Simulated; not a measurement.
input.yaml

```yaml
crystal:
  lattice:
    - [-1.3448024107, 1.3448024107, 1.3448024107]
    - [1.3448024107, -1.3448024107, 1.3448024107]
    - [1.3448024107, 1.3448024107, -1.3448024107]
  atoms:
    - { symbol: Co, position: [0.0, 0.0, 0.0] }
hamiltonian:
  xc: pbesol
  pseudopotentials:
    kind: paw
    paw:
      Co: "pseudopotentials/Co.paw"
basis:
  ecutwfc: 420
  fft_grid_basis: typed
kpoints:
  mp_grid: { grid: [26, 26, 26], shift: [0, 0, 0] }
magnetization:
  spin_polarized: false
scf:
  occupations: { method: fermi_dirac, width: 0.1 }
output:
  stress: true
  write_density: true
  write_potential: true
  elf: true
  volumetric_format: npy
```

Terminal output

```
Warning: the record states the generating functional pbe (its physics header spells it `PBE`), which answers neither for hamiltonian.xc's functional nor for the pbesol family's — results may be inconsistent (PPs are generated against a specific XC)
Engine: dft, aarch64-unknown-linux-gnu
Pseudopotentials: kind: paw
Pseudopotential: Co, paw, valence charge 17, recommended cutoff 420 eV (normal) 
Functional definition: PBEsol
  exchange = pbesol_x
  correlation = pbesol_c
Crystal: 1 atoms, lattice volume = 9.728 Å³
Basis set: ecut = 420 eV, 201 PW (Γ)
Bands: 13, of which v1, the nominal top of the filled ones, is band 9 counted from 1 (8 counted from 0)
Symmetry: 48 space group operations
Space group: Im-3m (ITA 229), of the structure as read, at distance tolerance 2.1e-5 Å
k-points: 511 of 17576
Non-local potential: Co, projectors of the file, l = 0: 3, l = 1: 2, l = 2: 3, l = 3: 1
PAW form: soft (Blöchl's): semilocal exchange-correlation on the pseudo side does not see the compensation charge
PAW frozen core: Co, regenerated for the run's functional, and the local potential with it (the file was generated under x = pbe(κ = 0.804, μ = 0.2195149727645171), c = pbe(β = 0.06672455060314922))
PAW one-centre angular grid: Co, 590 points (default); XC on 64 Gauss nodes
Initial density: superposition of atomic densities (neutral atoms: chi_scale 0, normalization atom), corrected by the library's trained network
Initial wavefunctions: pseudopotential atomic-orbital guess
Functional: x = pbesol(κ = 0.804, μ = 0.12345679012345678), c = pbesol(β = 0.046)
SCF iter   1: F=—  HF=-5092.622465 eV  |F-HF|=—  |Δ(HF+E_count)|=         —  Δρ=2.40e-2  dr2=2.72e-2  ethr=1.77e-3  ⟨swp⟩=5.0  Hψ=33270  notcnv=0
SCF iter   2: F=—  HF=-5092.616491 eV  |F-HF|=—  |Δ(HF+E_count)|=   5.97e-3  Δρ=3.15e-3  dr2=3.14e-4  ethr=1.60e-4  ⟨swp⟩=2.0  Hψ=12300  notcnv=0
SCF iter   3: F=—  HF=-5092.616601 eV  |F-HF|=—  |Δ(HF+E_count)|=   1.10e-4  Δρ=8.70e-4  dr2=1.70e-5  ethr=1.85e-6  ⟨swp⟩=2.1  Hψ=10850  notcnv=0
SCF iter   4: F=—  HF=-5092.616635 eV  |F-HF|=—  |Δ(HF+E_count)|=   3.44e-5  Δρ=1.60e-4  dr2=8.64e-7  ethr=9.99e-8  ⟨swp⟩=2.0  Hψ=11141  notcnv=0
iter 5 did not close the SCF: its close was put off for the readings that it lacked (scf_convergence_deferred on its scf_iter line)
SCF iter   5: F=-5092.616635 eV  HF=-5092.616635 eV  |F-HF|=7.93e-9  |Δ(HF+E_count)|=   1.59e-7  Δρ=1.33e-5  dr2=9.66e-9  ethr=5.08e-9  ⟨swp⟩=2.6  Hψ=11400  notcnv=0
SCF iter   6: F=-5092.616635 eV  HF=-5092.616635 eV  |F-HF|=2.73e-12  |Δ(HF+E_count)|=   1.90e-9  Δρ=4.50e-7  dr2=1.23e-11  ethr=5.68e-11  ⟨swp⟩=5.1  Hψ=34011  notcnv=0
SCF 1 converged in 6 iterations: F = -5092.616635 eV  dr2 = 1.23e-11
SCF converged after 6 iterations
Free energy (F): -5092.616635 eV
Harris-Foulkes:  -5092.616635 eV  (|F-HF|=2.73e-12)
Internal energy: -5092.514708 eV  (E = F + TS)
E sigma→0 (E₀):  -5092.565672 eV
Entropy (-TS):   -0.101927 eV (-101.927 meV/atom)
Fermi energy:    21.010780 eV
--- Per-component energies (eV) ---
  E_band       = -203.441683
  E_kinetic    = 457.601861
  E_local      = -2675.164456  (includes V_loc(G=0)·N_el)
  E_nonlocal   = 455.887333
  E_hartree    = 1126.145111
  E_xc         = -158.936389
  E_vxc        = -206.105130  (∫ρ·V_xc dr)
  E_paw        = -1482.830277  (= ΣΔE_a)
  E_vpaw       = -487.951386  (= ΣTr[D̂ρ^β])
  E_aug_tail   = 0.000053  (compensation charges beyond the density's cutoff)
  E_ewald      = -2815.406364
  E_core_change = 0.188419  (= ΣΔE_core)
  E_smearing   = -0.101927  (= −TS)
  E_closure    = 0.000000  (closes the sum)
  Σ components = -5092.616635   (vs F -5092.616635, Δ=0.00e0)
--- Stress (GPa, compression-positive) ---
       12.059389      -0.000000      -0.000000
       -0.000000      12.059389      -0.000000
       -0.000000       0.000000      12.059389
  P = ⅓ Tr σ = 12.0594 GPa (120.594 kbar)
--- Band table (eV; the first three rows and the last of 511) ---
  k-point 0: bands = ["-73.7757", "-36.9023", "-36.9023", "-36.9023", "11.3881", "18.9173", "18.9173", "18.9173", "20.6912", "20.6912", "47.5343", "47.5343", "47.5343"]
  k-point 1: bands = ["-73.7742", "-36.9098", "-36.9047", "-36.9023", "11.4565", "18.8970", "18.9153", "18.9554", "20.6694", "20.6928", "47.1354", "47.4612", "47.5081"]
  k-point 2: bands = ["-73.7699", "-36.9318", "-36.9119", "-36.9023", "11.6598", "18.8376", "18.9068", "19.0684", "20.6100", "20.6978", "46.0851", "47.2044", "47.4335"]
  k-point 510: bands = ["-73.6036", "-37.2623", "-37.2623", "-37.2623", "16.0926", "16.0926", "21.7245", "21.7245", "21.7245", "31.6855", "31.6855", "31.6855", "38.2449"]
```

Timing: the PBEsol equation of state behind this took 3.7 s (wall time) on 2 threads (processor not recorded). The program was a development build.
